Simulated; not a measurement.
Level: r2SCAN, no spin polarisation; 500 eV; 3×3×3 Γ-centred mesh; gaussian occupations (width 0.021 eV); the program, fixed geometry.

Computed maps in the lattice plane spanned by b (left to right, 7.07 Å, 21 points from zero) and c (bottom to top, 6.72 Å, 20 points from zero), 84° apart, at height 0.484 along a. The fields are smooth PAW ones with compensation charges, not the true ones near nuclei.

Valence density. Digits on a logarithmic scale: 0 up to 0.03 e/Å³, each further digit a factor of 1.6, 9 from 1.3 e/Å³ up:
```
677654469999865555555
666655557898766777766
666666666665557899977
666667776544457999987
555677876532347999997
434567887532236899986
323467776531124678765
211346665420012456553
000134444210001233332
000012222100000011110
000000000000000000000
122100000001110000001
444421000011211000012
677653210122221000124
799875322233322100146
999986544444332100246
999997556776432100246
899997668999642100146
789976679999853211235
678765579999964433345
```

The cell is KInP₂Se₇. Which atoms lie within 0.2 Å of this plane, and where (fractions of b and c)?

Se at (0.09, 0.15), In at (0.47, 0.01), Se at (0.80, 0.77). The whole cell:
```xyz
11
Lattice="4.6623 5.3100 0.0009 4.6628 -5.3104 0.0028 1.0392 0.0011 -6.6426" Properties=species:S:1:pos:R:3 pbc="T T T"
Se    6.5870    0.5073   -1.9119
Se    3.7704    0.5122   -4.7896
Se    7.5023    2.0632   -5.4192
Se    2.8594    2.0716   -1.0278
K     5.1911    4.3248   -3.2668
P     7.6655    1.7432   -0.6106
P     2.8664    1.6844   -6.0157
In    4.4333    0.0814   -0.0587
Se    4.6504   -4.8642   -0.0081
Se    3.5928   -1.8162   -1.8103
Se    6.7653   -1.7190   -5.1261
```

Origin: a cell with some sites substituted, so it need not be a known compound. Caveats: atoms or cell far from equilibrium.

Timing: the run behind this (11 atoms in its input) took 2.5 min on 2 threads (processor not recorded). The program was a development build.
